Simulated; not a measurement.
A generator proposed this cell of ScAl3.

```cif
data_structure
_symmetry_space_group_name_H-M 'P-6m2'
_symmetry_Int_Tables_number 187
_cell_length_a 2.8529
_cell_length_b 2.8529
_cell_length_c 9.2665
_cell_angle_alpha 90.000
_cell_angle_beta 90.000
_cell_angle_gamma 120.000
_cell_volume 65.32
loop_
_atom_site_label
_atom_site_type_symbol
_atom_site_symmetry_multiplicity
_atom_site_Wyckoff_symbol
_atom_site_fract_x
_atom_site_fract_y
_atom_site_fract_z
_atom_site_occupancy
Sc1 Sc 1 e 0.66667 0.33333 0.00000 1
Al1 Al 2 h 0.33333 0.66667 0.75000 1
Al2 Al 1 f 0.66667 0.33333 0.50000 1
```

The calculation used DFT PBE, scalar-relativistic, plane waves, PAW. Settings: cutoff 420 eV, Γ-centred mesh 6×6×2 on the computed 4-atom cell, Gaussian smearing of 0.10 eV; no spin polarisation.

Energies over the elements count from the elements' standard structures at the same level, with no fitted energy shifts.

Task: What does a single point on this coarse mesh give?

Result: The pressure is 11.2 GPa (the mean over three directions, positive in compression), the largest force is 0.78 eV/Å, and the energy is 0.00 eV/atom against the elements. The shortest distance is 2.84 Å.

Task: How much does it gain on relaxing, and where does it end?

Result: Relaxing gains under 0.1 eV/atom (the start's value is from the coarse mesh, so the gain is rough) in 10 ionic steps and ends at −0.08 eV/atom on the finer mesh. The symmetry stays P-6m2 (No. 187). The volume per atom grows by 13.5 %, from 16.3 to 18.5 Å³. The shortest distance goes from 2.84 Å (Sc–Al and Al–Al) to 2.83 Å (Al–Al). Conventional cell: a = 3.048 Å, c = 9.207 Å. Sc has 6 Al at 2.97 Å and 6 Sc at 3.05 Å; Al on a site of symmetry 3m has 3 Al at 2.83 Å, 3 Sc at 2.97 Å and 6 Al at 3.05 Å; Al on a site of symmetry -6m2 is surrounded by 6 Al at 2.83 Å and 6 Al at 3.05 Å.

The last run used an 18×18×6 mesh (in the run's order of axes) for its 4-atom cell and Gaussian smearing of 0.10 eV. The relaxation can't lower the symmetry of the start. A structure relaxed within its symmetry needn't be a true minimum. Another cell of ScAl3 relaxed alike, in Pm-3m, lies 0.38 eV/atom lower, so this cell isn't the stable form at this level.

Wall time of the runs with 4 atoms in the input, where recorded: PBE single point (2 runs), 1.1 to 5.1 s each; PBE cell relaxation (3 runs), 5.7 to 55 s each. They ran on one thread of AMD EPYC 7R43 (Zen 3) or Intel Xeon Platinum 8259CL (Skylake/Cascade Lake). Launch command: `dft run input.yaml --threads 1 --pin off --max-ram 2560MiB --backend cpu --events-out ev --progress --plain --runs-dir out`. The times give a sense of scale, and aren't a controlled comparison. The hosts were shared, and the program was a development build.
